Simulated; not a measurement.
# EuZn: a relaxation

The task, for EuZn: find the bulk's equilibrium cell.

Program: an electronic-structure code. Level of theory: DFT PBE, scalar-relativistic, plane waves, PAW. These are calculated values, not measurements.

1 further run of the same task is left out (set aside as unsound or not needed).

## (1) The starting structure

Symmetry: Pm-3m, No. 221, cubic system. Conventional cell: a = 3.808 Å, b = 3.808 Å, c = 3.808 Å, α = 90.00°, β = 90.00°, γ = 90.00°. Eu (site symmetry m-3m) has 8 Zn at 3.30 Å as nearest neighbours. Zn (site symmetry m-3m) is surrounded by 8 Eu at 3.30 Å.

Structure file:

```cif
data_structure
_symmetry_space_group_name_H-M 'P 1'
_symmetry_Int_Tables_number 1
_cell_length_a 3.8080
_cell_length_b 3.8080
_cell_length_c 3.8080
_cell_angle_alpha 90.000
_cell_angle_beta 90.000
_cell_angle_gamma 90.000
_cell_volume 55.22
loop_
_atom_site_label
_atom_site_type_symbol
_atom_site_fract_x
_atom_site_fract_y
_atom_site_fract_z
_atom_site_occupancy
Eu1 Eu 0.00000 0.00000 0.00000 1
Zn1 Zn 0.50000 0.50000 0.50000 1
```

## (2) A first look at the start

File input.yaml:

```yaml
crystal:
  lattice:
    - [3.8079979286, 0.0, 0.0]
    - [0.0, 3.8079979286, 0.0]
    - [0.0, 0.0, 3.8079979286]
  atoms:
    - { symbol: Eu, position: [0.0, 0.0, 0.0], spin: 7.0 }
    - { symbol: Zn, position: [0.5, 0.5, 0.5] }
basis:
  ecutwfc: 420
kpoints:
  mp_grid: { grid: [6, 6, 6] }
hamiltonian:
  xc: pbe
scf:
  occupations: { method: gaussian, width: 0.1 }
  lower_state_search: "off"
output:
  forces: true
  stress: true
  eigenvalues: true
  populations: true
magnetization:
  spin_polarized: true
```

Run with:

```
> dft run input.yaml --threads 4 --pin off --max-ram 10240MiB --backend cpu --events-out ev --progress --plain --runs-dir out
```

Output, cut to the lines that bear on the results:

```text
[...]
SCF converged after 17 iterations
Magnetization: 6.9852 μB (17.9926 up, 11.0074 down)
Absolute magnetization: 6.9957 μB (∫|ρ↑−ρ↓|, with the PAW one-centre terms)
Spin contamination: 0.0168 ħ² per cell (⟨S²⟩ above its minimum at these occupations)
Per-site moments (μB) at R_I (Å): [(6.786049692272072, 1.360351964287025), (0.017778535864073196, 1.360351964287025)]
Free energy (F): -12086.106882 eV
[...]
E sigma→0 (E₀):  -12086.104301 eV
Entropy (-TS):   -0.005162 eV (-2.581 meV/atom)
Fermi energy:    9.774570 eV
[...]
--- Forces (eV/Å), atoms counted from 1 ---
  atom   1  Eu    -0.00000000     0.00000000     0.00000000
  atom   2  Zn     0.00000000     0.00000000     0.00000000
[...]
--- Stress (GPa, compression-positive) ---
       -1.556812       0.000000       0.000000
        0.000000      -1.556812       0.000000
        0.000000       0.000000      -1.556812
  P = ⅓ Tr σ = -1.5568 GPa (-15.568 kbar)
--- Band table (eV; the first three rows and the last of 40) ---
  k-point 0 ↑: bands = ["-31.6337", "-10.2541", "-10.2541", "-10.2541", "2.7831", "2.7831", "2.9030", "2.9030", "2.9030", "3.4256", "9.3721", "9.3721", "9.3721", "9.4068", "9.4068", "9.4068", "9.4424", "10.0863", "10.0863", "14.1884", "14.1884", "14.1884"]
[...]
--- Löwdin populations: 2 sites ---
  site symbol       q [e]    m [muB]
     0     Eu     17.7484     6.9931
     1     Zn     11.0219    -0.0252
  spilling = 0.007918 (of n_electrons = 29.000000)
```

It took 4.9 s on 4 threads of Intel Xeon at 2.50GHz (Skylake/Cascade Lake), shared host; peak memory 0.4 GiB.

Per atom:

```
atom  moment in the atom's sphere (μB)  Löwdin electrons
 Eu1                              6.79             17.75
 Zn2                              0.02             11.02
```

The Löwdin counts miss 0.23 of the 29 electrons, which the atomic orbitals do not span, so they are no charges.

The probe gives pressure -1.6 GPa, largest force 0.00 eV/Å, gap on this mesh none (metal). By this gap the next run takes a mesh of 12×12×12.

## (3) Relaxing cell and atoms

File input.yaml:

```yaml
crystal:
  lattice:
    - [3.8079979286, 0.0, 0.0]
    - [0.0, 3.8079979286, 0.0]
    - [0.0, 0.0, 3.8079979286]
  atoms:
    - { symbol: Eu, position: [0.0, 0.0, 0.0], spin: 7.46 }
    - { symbol: Zn, position: [0.5, 0.5, 0.5] }
basis:
  ecutwfc: 420
kpoints:
  mp_grid: { grid: [12, 12, 12] }
hamiltonian:
  xc: pbe
scf:
  occupations: { method: gaussian, width: 0.1 }
output:
  forces: true
  stress: true
  eigenvalues: true
  populations: true
magnetization:
  spin_polarized: true
relax:
  adjacent_minimum: "off"
  f_tol: 0.005
  max_steps: 80
  cell: { stress_tol: 0.05 }
```

Run with:

```
> dft run input.yaml --threads 4 --pin off --max-ram 10240MiB --backend cpu --events-out ev --progress --plain --runs-dir out
```

Output:

```text
Warning: where an SCF of this run starts from atoms to list the orders of its open shells, Eu (site 0, from 0) starts with 6.32 μB on its 4f shell and 0.68 μB on its 5d shell, in the place of the 7.46 μB that the deck gives it: its open shells can hold no more by Hund's first rule. To start from spheres of the given moment, type scf.initial_density.shell_occupations: []
Warning: RAYON_NUM_THREADS=4 ignored (pool sized by the plan → 4); use --threads N
Eu: projections on atomic orbitals take those of the free atom [Kr 4d10] 4f7 5s2 5p6 5d0 6s2, of charge +0.00 (hamiltonian.pseudopotentials.projection_atoms); the dataset's partial waves leave at most 1.0e-3 of an orbital's norm unspanned inside its sphere
Engine: dft, x86_64-unknown-linux-gnu
Pseudopotentials: kind: paw
Pseudopotential: Eu, paw, valence charge 17, recommended cutoff 420 eV (normal), Eu.paw
Pseudopotential: Zn, paw, valence charge 12, recommended cutoff 420 eV (normal), Zn.paw
Functional definition: PBE
  parameter kappa = 0.804
  parameter beta = 0.06672455060314922
  exchange = pbe_x(kappa = kappa, mu = beta*pi^2/3)
  correlation = pbe_c(beta = beta)
Crystal: 2 atoms, lattice volume = 55.219 Å³
Basis set: ecut = 420 eV, 1045 PW (Γ), exchange–correlation on 54×54×54 points (8 copies of the dense FFT grid, shifted against one another)
Bands: 23, of which v1, the nominal top of the filled ones, is band 15 counted from 1 (14 counted from 0)
Symmetry: 48 space group operations
Space group: Pm-3m (ITA 221), of the structure as read, at distance tolerance 3.8e-5 Å
Magnetic group: BNS 221.92 (UNI 1594), of the structure as read, at distance tolerance 3.8e-5 Å
k-points: 84 of 1728
Non-local potential: Eu, projectors of the file, l = 0: 3, l = 1: 2, l = 2: 2, l = 3: 3
Non-local potential: Zn, projectors of the file, l = 0: 2, l = 1: 2, l = 2: 3, l = 3: 1
PAW form: soft (Blöchl's): semilocal exchange-correlation on the pseudo side does not see the compensation charge
PAW one-centre angular grid: Eu, 590 points (default); XC on 64 Gauss nodes
PAW one-centre angular grid: Zn, 590 points (default); XC on 64 Gauss nodes
Initial density: superposition of atomic densities (chi_scale 0.1, normalization cell)
Starting moments: Σ|m| = 7.46 μB on 1 of 2 sites
Initial wavefunctions: pseudopotential atomic-orbital guess
Functional: x = pbe(κ = 0.804, μ = 0.2195149727645171), c = pbe(β = 0.06672455060314922)
SCF iter   1: F=—  HF=-12085.397454 eV  |F-HF|=—  |Δ(HF+E_count)|=         —  Δρ=4.13e-2 (↑4.13e-2 ↓2.34e-2)  dr2=9.40e-1  dr2_m=3.64e-1  M=7.033 μB ∫|m|=7.036 μB  β_m=0.30  ethr=3.10e-3  ⟨swp⟩=5.9  Hψ=16934  notcnv=0
Mixer restart at iter 1: flushing history
preconditioner: auto → Kerker (q_TF=auto, 2.451 Å⁻¹)  [metal: Δε(μ)=0.010 eV  Ē_g=10.346 eV  σ=0.100 eV  W_gap=0.05  n_scr=18 (ndim 8)  ℏωp=26.0 eV  f_vac=0.000  D(μ)=5.99/eV (n_scr^D=80)]
spin=Collinear: Kerker preconditioning applied to the charge; magnetization (m = ρ↑ − ρ↓) channel mixes plain (no charge-response kernel on spin).
SCF iter   2: F=—  HF=-12085.553526 eV  |F-HF|=—  |Δ(HF+E_count)|=   1.56e-1  Δρ=2.45e-2 (↑2.45e-2 ↓1.34e-2)  dr2=2.54e-1  dr2_m=1.51e-1  M=6.993 μB ∫|m|=6.997 μB  β_m=0.43  ethr=3.10e-3  ⟨swp⟩=2.8  Hψ=8059  notcnv=0  defer=145
SCF iter   3: F=—  HF=-12085.827087 eV  |F-HF|=—  |Δ(HF+E_count)|=   2.74e-1  Δρ=1.44e-2 (↑1.44e-2 ↓6.27e-3)  dr2=1.21e-1  dr2_m=4.01e-2  M=6.985 μB ∫|m|=6.990 μB  β_m=0.55  ethr=8.76e-4  ⟨swp⟩=3.2  Hψ=7969  notcnv=0  defer=149
SCF iter   4: F=—  HF=-12086.019760 eV  |F-HF|=—  |Δ(HF+E_count)|=   1.93e-1  Δρ=7.77e-3 (↑7.77e-3 ↓2.65e-3)  dr2=5.06e-2  dr2_m=5.30e-3  M=7.014 μB ∫|m|=7.018 μB  β_m=0.72  ethr=4.17e-4  ⟨swp⟩=2.7  Hψ=7993  notcnv=0  defer=142
SCF iter   5: F=—  HF=-12086.081322 eV  |F-HF|=—  |Δ(HF+E_count)|=   6.16e-2  Δρ=2.20e-3 (↑2.20e-3 ↓2.01e-3)  dr2=1.14e-2  dr2_m=5.96e-4  M=7.041 μB ∫|m|=7.045 μB  β_m=0.86  ethr=1.75e-4  ⟨swp⟩=2.4  Hψ=8836  notcnv=0  defer=147
SCF iter   6: F=—  HF=-12086.084856 eV  |F-HF|=—  |Δ(HF+E_count)|=   3.53e-3  Δρ=9.54e-4 (↑9.54e-4 ↓7.16e-4)  dr2=2.15e-3  dr2_m=4.11e-5  M=7.067 μB ∫|m|=7.071 μB  β_m=0.93  ethr=3.93e-5  ⟨swp⟩=2.0  Hψ=7195  notcnv=0  defer=146
SCF iter   7: F=—  HF=-12086.084875 eV  |F-HF|=—  |Δ(HF+E_count)|=   1.92e-5  Δρ=3.07e-4 (↑3.07e-4 ↓2.39e-4)  dr2=2.05e-4  dr2_m=2.44e-6  M=7.067 μB ∫|m|=7.070 μB  β_m=0.96  ethr=7.40e-6  ⟨swp⟩=2.3  Hψ=6625  notcnv=0  defer=147
SCF iter   8: F=—  HF=-12086.084847 eV  |F-HF|=—  |Δ(HF+E_count)|=   2.82e-5  Δρ=6.48e-5 (↑6.48e-5 ↓5.17e-5)  dr2=3.53e-6  dr2_m=2.32e-7  M=7.067 μB ∫|m|=7.070 μB  β_m=0.98  ethr=7.05e-7  ⟨swp⟩=2.2  Hψ=5951  notcnv=0  defer=147
SCF iter   9: F=—  HF=-12086.081670 eV  |F-HF|=—  |Δ(HF+E_count)|=   3.18e-3  Δρ=2.62e-5 (↑2.38e-5 ↓2.62e-5)  dr2=1.47e-6  dr2_m=1.68e-8  M=7.067 μB ∫|m|=7.070 μB  β_m=0.99  ethr=1.22e-8  ⟨swp⟩=2.3  Hψ=6416  notcnv=0  defer=147
SCF iter  10: F=—  HF=-12086.081670 eV  |F-HF|=—  |Δ(HF+E_count)|=   5.69e-7  Δρ=1.20e-5 (↑1.20e-5 ↓1.06e-5)  dr2=2.91e-7  dr2_m=8.45e-9  M=7.067 μB ∫|m|=7.070 μB  β_m=1.00  ethr=5.07e-9  ⟨swp⟩=2.5  Hψ=5317  notcnv=0  defer=147
SCF iter  11: F=—  HF=-12086.081671 eV  |F-HF|=—  |Δ(HF+E_count)|=   2.04e-7  Δρ=9.12e-6 (↑9.12e-6 ↓5.42e-6)  dr2=9.97e-8  dr2_m=6.84e-9  M=7.068 μB ∫|m|=7.071 μB  β_m=0.77  ethr=1.01e-9  ⟨swp⟩=2.0  Hψ=6140  notcnv=0  defer=147
SCF iter  12: F=-12086.081670 eV  HF=-12086.081671 eV  |F-HF|=1.15e-8  |Δ(HF+E_count)|=   2.12e-8  Δρ=5.05e-6 (↑5.05e-6 ↓1.30e-6)  dr2=1.66e-8  dr2_m=3.38e-9  M=7.068 μB ∫|m|=7.071 μB  ethr=3.44e-10  ⟨swp⟩=7.2  Hψ=16718  notcnv=0
SCF 1 converged in 12 iterations: F = -12086.081670 eV  dr2 = 1.66e-8
relax step   1: F+E_penalty+E_count = -12086.08167050 eV  Δ(F+E_penalty+E_count) = +0.000e0 eV  max|allowed force component| = 2.536e-29 eV/Å  Δτ_max = 0.0000 Å  P = -1.536 GPa  Ω = 55.219 Å³  (12 SCF iters, dr2 threshold 1.00e-7 eV, accepted)
[... 20 lines left out ...]
relax step   2: F+E_penalty+E_count = -12086.09510201 eV  Δ(F+E_penalty+E_count) = -1.343e-2 eV  max|allowed force component| = 1.676e-29 eV/Å  Δτ_max = 0.0000 Å  P = -0.458 GPa  Ω = 53.241 Å³  energy of the carried Pulay correction = +8.859e-4 eV  (10 SCF iters, dr2 threshold 2.00e-7 eV, accepted)
[... 15 lines left out ...]
relax step   3: F+E_penalty+E_count = -12086.09652135 eV  Δ(F+E_penalty+E_count) = -1.419e-3 eV  max|allowed force component| = 4.207e-30 eV/Å  Δτ_max = 0.0000 Å  P = +0.044 GPa  Ω = 52.443 Å³  energy of the carried Pulay correction = +1.254e-3 eV  (9 SCF iters, dr2 threshold 2.00e-7 eV, accepted)
[... 17 lines left out ...]
relax step   4: F+E_penalty+E_count = -12086.09526581 eV  Δ(F+E_penalty+E_count) = +1.256e-3 eV  max|allowed force component| = 4.240e-30 eV/Å  Δτ_max = 0.0000 Å  P = +0.040 GPa  Ω = 52.443 Å³  stress off target by 4.04e-2 GPa  SCF on the basis re-selected at this cell (its energy is not comparable with the rows above)  (12 SCF iters)
basis re-selected at this cell: Δ(F+E_penalty+E_count) = +1.256e-3 eV, ΔP = -0.004 GPa vs the last step (what re-selecting the basis moved, of the pressure what is left beyond the Pulay correction that the steps carried, after the strain that the cell walked since its last selection, with what the two solves' SCF thresholds leave and, on support functions, any second-order correction that the steps lacked; it is no measure of the basis error at this ecutwfc). This SCF's stress stands 4.04e-2 GPa from its target on what of the cell is left free (relax.cell.stress_tol is 5.00e-2 GPa) and its largest allowed force component is 4.24e-30 eV/Å (relax.f_tol is 5.00e-3 eV/Å): within both
SCF converged after 12 iterations
Magnetization: 7.0569 μB (18.0285 up, 10.9715 down)
Absolute magnetization: 7.0598 μB (∫|ρ↑−ρ↓|, with the PAW one-centre terms)
Spin contamination: 0.0179 ħ² per cell (⟨S²⟩ above its minimum at these occupations)
Per-site moments (μB) at R_I (Å): [(6.783894256179544, 1.337160090364367), (0.040104544112524364, 1.337160090364367)]
Free energy (F): -12086.095266 eV
Harris-Foulkes:  -12086.095266 eV  (|F-HF|=3.64e-12)
Internal energy: -12086.085840 eV  (E = F + TS)
E sigma→0 (E₀):  -12086.090553 eV
Entropy (-TS):   -0.009426 eV (-4.713 meV/atom)
Fermi energy:    10.393131 eV
--- Per-component energies (eV) ---
  E_band       = 25.976938
  E_kinetic    = 484.301959
  E_local      = -3590.639505  (includes V_loc(G=0)·N_el)
  E_nonlocal   = 1077.974244
  E_hartree    = 1459.618498
  E_xc         = -315.902073
  E_vxc        = -256.534515  (∫ρ·V_xc dr)
  E_paw        = -8208.967855  (= ΣΔE_a)
  E_vpaw       = -608.361894  (= ΣTr[D̂ρ^β])
  E_aug_tail   = -0.000367  (compensation charges beyond the density's cutoff)
  E_ewald      = -2992.470741
  E_smearing   = -0.009426  (= −TS)
  E_closure    = 0.000000  (closes the sum)
  Σ components = -12086.095266   (vs F -12086.095266, Δ=0.00e0)
--- Forces (eV/Å), atoms counted from 1 ---
  atom   1  Eu    -0.00000000     0.00000000    -0.00000000
  atom   2  Zn     0.00000000     0.00000000     0.00000000
  max |Σ_I F_I| component: 8.35e-30 eV/Å
--- Stress (GPa, compression-positive) ---
        0.040368       0.000000       0.000000
        0.000000       0.040368       0.000000
        0.000000       0.000000       0.040368
  P = ⅓ Tr σ = 0.0404 GPa (0.404 kbar)
--- Band table (eV; the first three rows and the last of 168) ---
  k-point 0 ↑: bands = ["-30.9605", "-9.5614", "-9.5614", "-9.5614", "3.3497", "3.3497", "3.4907", "3.4907", "3.4907", "3.8691", "9.9959", "9.9959", "9.9959", "10.0321", "10.0321", "10.0321", "10.0741", "10.6386", "10.6386", "15.0082", "15.0082", "15.0082", "15.1879"]
  k-point 1 ↑: bands = ["-30.9593", "-9.5882", "-9.5591", "-9.5591", "3.3523", "3.3597", "3.4893", "3.4893", "3.4914", "3.9676", "9.9819", "10.0005", "10.0005", "10.0253", "10.0352", "10.0352", "10.0732", "10.6200", "10.6721", "14.2803", "14.2803", "14.6526", "15.1995"]
  k-point 2 ↑: bands = ["-30.9557", "-9.6604", "-9.5530", "-9.5530", "3.3594", "3.3862", "3.4856", "3.4856", "3.4933", "4.2559", "9.9365", "10.0092", "10.0128", "10.0128", "10.0451", "10.0451", "10.0707", "10.4441", "10.7635", "13.5470", "13.5470", "14.2204", "15.2315"]
  k-point 83 ↓: bands = ["-27.8349", "-7.5853", "-7.5853", "-7.5853", "3.4550", "3.4550", "3.4550", "3.5938", "3.5938", "9.2203", "9.2203", "9.2203", "9.2611", "14.5608", "14.5608", "14.5608", "14.8006", "14.8006", "14.8006", "15.0729", "16.8430", "16.8430", "16.8430"]
--- Relaxed structure (3 steps of the walk, 3 accepted, 1 SCFs on fresh bases) ---
  F+E_penalty+E_count = -12086.09526581 eV   max|allowed force component| = 4.240e-30 eV/Å   (the final SCF, on the basis selected at the relaxed cell)
  cell:  # Å, volume = 52.4429 Å³
    - [3.7430775181648075, -1.2839532962581572e-34, 2.5679065925163143e-34]
    - [3.8518598887744713e-34, 3.7430775181648075, 0.0]
    - [2.5679065925163143e-34, 0.0, 3.7430775181648075]
  atoms:
    - { symbol: Eu, position: [-6.321989862657286e-36, 5.2683248862504934e-37, 5.268324886710478e-37] }
    - { symbol: Zn, position: [0.5, 0.5, 0.5] }
--- Löwdin populations: 2 sites ---
  site symbol       q [e]    m [muB]
     0     Eu     17.7928     7.0519
     1     Zn     10.9831    -0.0170
  spilling = 0.007728 (of n_electrons = 29.000000)
```

Run time: 50 s. Hardware: 4 threads of Intel Xeon at 2.50GHz (Skylake/Cascade Lake), shared host; peak memory 0.55 GiB.

Step by step:

| step | energy from step 1 (eV/cell) | largest force component (eV/Å) | pressure (GPa) | volume (Å³) |
| --- | --- | --- | --- | --- |
| 1 | 0.0000 | 0.0000 | -1.54 | 55.22 |
| 2 | -0.0134 | 0.0000 | -0.46 | 53.24 |
| 3 | -0.0149 | 0.0000 | 0.04 | 52.44 |
| 4 | -0.0136 | 0.0000 | 0.04 | 52.44 |

Step 1 is the start. Step 4 repeats the geometry before it on a plane-wave basis chosen anew for that cell, so its energy need not be comparable with the rows above.

|  | before | after | change |
| --- | --- | --- | --- |
| a (Å) | 3.808 | 3.743 | -1.7 % |
| b (Å) | 3.808 | 3.743 | -1.7 % |
| c (Å) | 3.808 | 3.743 | -1.7 % |
| volume (Å³/atom) | 27.61 | 26.22 | -5.0 % |
| shortest distance (Å) | 3.298 | 3.242 | -1.7 % |
| space group (0.01 Å) | Pm-3m | Pm-3m | same |

Forces and stress were held to the start's 48 operations: a distortion of lower symmetry was not tested.

Site by site:

```
atom  moment in the atom's sphere (μB)  Löwdin electrons
 Eu1                              6.78             17.79
 Zn2                              0.04             10.98
```

The Löwdin counts miss 0.22 of the 29 electrons, which the atomic orbitals do not span, so they are no charges.

## (4) What came out

| quantity | value |
| --- | --- |
| bulk: relaxed cell | a = 3.743 Å, b = 3.743 Å, c = 3.743 Å, α = 90.00°, β = 90.00°, γ = 90.00° |
| bulk: space group (0.01 Å) | Pm-3m (No. 221) |
| bulk: volume | 26.22 Å³/atom |
| bulk: total moment | 7.06 μB/cell |

In words: Relaxation lowered the bulk's volume by 5.0 %. The magnetic state reached may not be the lowest one. Spin-orbit coupling is left out for Eu.

The f states of Eu carry no Hubbard term here. Semilocal functionals then tend to put f levels too near the Fermi level, which can shrink gaps and shift charge.
